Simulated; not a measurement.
Molecular dynamics on a 2×2×1 supercell (16 atoms) of BeS (NiAs type), relaxed with r2SCAN. Forces come from PBEsol: Langevin thermostat and barostat (NPT), 300 K, steps of 3 fs. Computed, non-magnetic; the trajectory is short and the cell small, so nothing here is a converged average. The structure comes from a prototype and may be hypothetical.

```yaml
crystal:
  lattice:
    - [6.6004718995, 1.0e-10, 0.0]
    - [-3.3002359498, 5.7161763419, 0.0]
    - [0.0, 0.0, 5.2552221152]
  atoms:
    - { symbol: Be, position: [0.0, 0.0, 0.0] }
    - { symbol: Be, position: [0.0, 0.0, 0.5] }
    - { symbol: S, position: [0.1666666667, 0.3333333333, 0.25] }
    - { symbol: S, position: [0.3333333333, 0.1666666667, 0.75] }
    - { symbol: Be, position: [0.0, 0.5, 0.0] }
    - { symbol: Be, position: [0.0, 0.5, 0.5] }
    - { symbol: S, position: [0.1666666667, 0.8333333333, 0.25] }
    - { symbol: S, position: [0.3333333333, 0.6666666667, 0.75] }
    - { symbol: Be, position: [0.5, 0.0, 0.0] }
    - { symbol: Be, position: [0.5, 0.0, 0.5] }
    - { symbol: S, position: [0.6666666667, 0.3333333333, 0.25] }
    - { symbol: S, position: [0.8333333333, 0.1666666667, 0.75] }
    - { symbol: Be, position: [0.5, 0.5, 0.0] }
    - { symbol: Be, position: [0.5, 0.5, 0.5] }
    - { symbol: S, position: [0.6666666667, 0.8333333333, 0.25] }
    - { symbol: S, position: [0.8333333333, 0.6666666667, 0.75] }
kpoints:
  mp_grid: { grid: [3, 3, 4] }
hamiltonian:
  xc: pbesol
scf:
  occupations: { method: fermi_dirac, width: 0.026 }
md:
  ensemble: npt_langevin
  temperature: 300
  timestep: 3.0
  n_steps: 40
  initial_velocities: maxwell_boltzmann
  seed: 1806
```

Command: `dft run input.yaml --threads 4 --pin off --max-ram 3686MiB --backend cpu --events-out ev --progress --plain --runs-dir out`.

**Question.** It ran on 4 threads of AMD EPYC (Zen 3) (shared host), load about 0.9 per core. About how long did it take, and how much host memory at the peak?

**Answer.** About 5.3 min, with a peak of 0.71 GiB.

```
step  t (fs)  T (K)  free energy F from step 0 (meV/atom)  kinetic energy (meV/atom)  pressure (GPa)  volume (Å³/atom)  largest force (eV/Å)
   0       0    281                                   0.0                       36.4           -2.57             12.39                  0.00
   1       3    255                                   0.6                       33.0           -2.55             12.39                  0.20
   2       6    241                                   2.2                       31.2           -2.45             12.39                  0.37
   3       9    240                                   4.4                       31.0           -2.23             12.39                  0.54
   4      12    228                                   6.9                       29.4           -1.95             12.39                  0.69
   5      15    204                                   9.5                       26.4           -1.57             12.38                  0.82
   6      18    195                                  12.0                       25.2           -1.05             12.36                  0.89
   7      21    203                                  14.8                       26.2           -0.43             12.33                  0.93
   8      24    171                                  17.8                       22.1            0.14             12.31                  1.00
   9      27    181                                  20.0                       23.3            0.72             12.29                  1.02
  10      30    202                                  21.6                       26.1            1.31             12.26                  1.03
  11      33    210                                  22.5                       27.1            1.88             12.24                  1.11
  12      36    210                                  22.6                       27.2            2.44             12.21                  1.12
  13      39    228                                  22.3                       29.5            3.03             12.18                  1.10
  14      42    231                                  22.2                       29.8            3.53             12.15                  1.01
  15      45    247                                  21.9                       31.9            3.89             12.13                  0.93
  16      48    245                                  21.2                       31.7            4.04             12.12                  1.06
  17      51    269                                  20.3                       34.8            4.06             12.12                  1.15
  18      54    288                                  19.3                       37.3            3.99             12.12                  1.16
  19      57    298                                  17.9                       38.5            3.81             12.13                  1.12
  20      60    270                                  16.8                       34.9            3.53             12.14                  1.16
  21      63    266                                  15.8                       34.4            3.28             12.15                  1.16
  22      66    262                                  14.8                       33.8            3.04             12.17                  1.12
  23      69    256                                  13.1                       33.1            2.81             12.18                  1.02
  24      72    297                                  10.6                       38.4            2.67             12.20                  0.89
  25      75    289                                   8.7                       37.4            2.51             12.21                  0.76
  26      78    292                                   7.9                       37.7            2.42             12.23                  0.76
  27      81    267                                   7.8                       34.5            2.31             12.25                  0.89
  28      84    287                                   8.7                       37.1            2.25             12.27                  0.99
  29      87    233                                  10.0                       30.1            2.08             12.30                  1.11
  30      90    217                                  10.9                       28.1            1.85             12.33                  1.18
  31      93    207                                  11.2                       26.8            1.55             12.37                  1.22
  32      96    258                                  10.3                       33.4            1.29             12.41                  1.22
  33      99    276                                   7.5                       35.7            0.96             12.45                  1.17
  34     102    332                                   2.9                       42.9            0.64             12.49                  1.08
  35     105    405                                  -2.1                       52.4            0.37             12.54                  0.94
  36     108    405                                  -5.9                       52.4            0.16             12.59                  0.79
  37     111    393                                  -8.0                       50.8            0.03             12.64                  0.70
  38     114    406                                  -8.9                       52.4            0.00             12.69                  0.78
  39     117    350                                  -8.8                       45.2           -0.03             12.73                  0.93
  40     120    340                                  -8.4                       44.0            0.05             12.78                  0.98
```

The temperature starts at 281 K, is lowest at step 8 (171 K, 24 fs) and ends at 340 K. The atoms start on their lattice sites with kinetic energy alone, so much of it first passes into potential energy.

Positions (Å) and forces (eV/Å) at step 40:
```
cell (Å): 6.668 0.000 0.000; -3.334 5.775 0.000; 0.000 0.000 5.309
Be  -0.292  -0.130  -0.587     0.189   0.057   0.127
Be  -0.064   0.360   2.148     0.096  -0.029  -0.198
S   -0.130   2.192   1.181     0.304  -0.053   0.473
S    1.478   0.926   3.943    -0.420   0.223  -0.016
Be  -1.889   3.140  -0.334    -0.197  -0.084   0.136
Be  -1.769   3.045   2.326     0.146   0.126  -0.175
S   -1.876   4.951   1.306     0.314  -0.520  -0.459
S   -0.202   3.960   3.914     0.305   0.046   0.061
Be   3.209   0.143   0.465    -0.181  -0.279   0.248
Be   3.371   0.114   3.142    -0.968   0.060  -0.161
S    3.229   1.999   1.361    -0.010   0.046  -0.077
S    4.847   1.139   4.002     0.874  -0.021  -0.032
Be   1.399   2.879  -0.446    -0.234  -0.382  -0.375
Be   1.588   3.037   2.147     0.047   0.183  -0.105
S    1.650   4.988   1.218    -0.346   0.133   0.429
S    3.057   3.756   3.885     0.081   0.493   0.123
```
